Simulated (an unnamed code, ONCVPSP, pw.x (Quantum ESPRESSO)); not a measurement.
## Si (Z = 14): does the ONCV potential hold in the solid?

* Element: Si (Z = 14)
* Generator: ONCVPSP 4.0.1.1 (patched build)
* Type: optimised norm-conserving Vanderbilt (ONCV)
* Functional: PBE
* Relativity: scalar-relativistic
* Frozen core: [Ne]
* Valence charge: 4
* Reference configuration: 3s2 3p1.5 (charge +0.5)
* Partial waves: 3s: rc 1.65 bohr, ncon 4, nbas 7, qcut 4.6 1/bohr, 1 projector; 3p: rc 1.55 bohr, ncon 4, nbas 8, qcut 6 1/bohr, 2 projectors, debl 0.4 Ha; d scattering state at 0.12 Ha: rc 1.75 bohr, ncon 3, nbas 7, qcut 5.3 1/bohr, 2 projectors, debl 2.9 Ha
* Local potential: polynomial inside 1.40 bohr (lpopt 4, dvloc0 0 Ha)
* Core correction: none

Atomic tests: cutoffs needed: 8.2 Ha and 19 Ha (the cutoffs (Ha) at which the residual kinetic energy of the hardest occupied pseudo-wave falls to 1 and 0.1 mHa per electron) The cutoffs count occupied waves only; projector 2 of the d channel, the hardest unoccupied one, needs 47 Ha at the loose tolerance.; ghost test: ghosts flagged at negative energy: p at -60.6 eV; no localised positive-energy state flagged; a true bound ghost makes a file unfit for plane-wave use; largest excitation error: +76 meV (all-electron minus pseudo) for 3s1 3p0, out of 4 test configurations.

Crystal test: diamond Si in pw.x 7.5, no spin, 8³ k-points, Fermi–Dirac smearing 0.01 Ry, cutoffs 45/180 Ry. The reference is all-electron LAPW (unnamed code) with the same functional, mesh and smearing; V0 and B0 come from Birch–Murnaghan fits to the pressures at five volumes. Errors are pseudo minus all-electron; Δ is the rms difference of the E(V) curves that follow from these fits, minima aligned, over ±6 % about the mean V0. Mesh and smearing are coarse, so the numbers serve the comparison and aren't converged zero-temperature values; the lattice is a test structure that the element need not adopt.

```tsv
V (Å³/atom)	P all-electron (GPa)	P pseudo (GPa)
19.440	5.01	-652.97
19.951	2.31	-642.11
20.463	-0.05	-631.34
20.975	-2.12	-616.09
21.486	-3.93	-591.59
```

All-electron: a0 = 5.469 Å (V0 = 20.45 Å³/atom), B0 = 88.5 GPa.

Pseudopotential: converged, but broken (pressure over 100 GPa off). The pressure does not cross zero within the volumes sampled, so no fit is given. The pseudo pressure rises with volume over the whole range, a mechanical instability. Note: ghosts flagged at negative energy: p at -60.6 eV; no localised positive-energy state flagged. A true bound ghost makes a file unfit for plane-wave use. A pressure error of this size marks a broken potential; the numbers have no physical meaning.

At the middle volume, how do free energy and pressure move when the wave cutoff is lowered (ecutrho kept at four times it)?

| cutoff (Ry) | shift of F (meV/atom) | shift of P (GPa) |
| --- | --- | --- |
| 20 | +44751.2 | +630.06 |
| 27 | +44721.0 | +629.95 |
| 36 | +38844.8 | -165.31 |

The run at the middle volume (29 k-points, 36 iterations) took about 16 s on one core of a shared host (Neoverse-V2, 96 threads, 742 GiB, load 69).
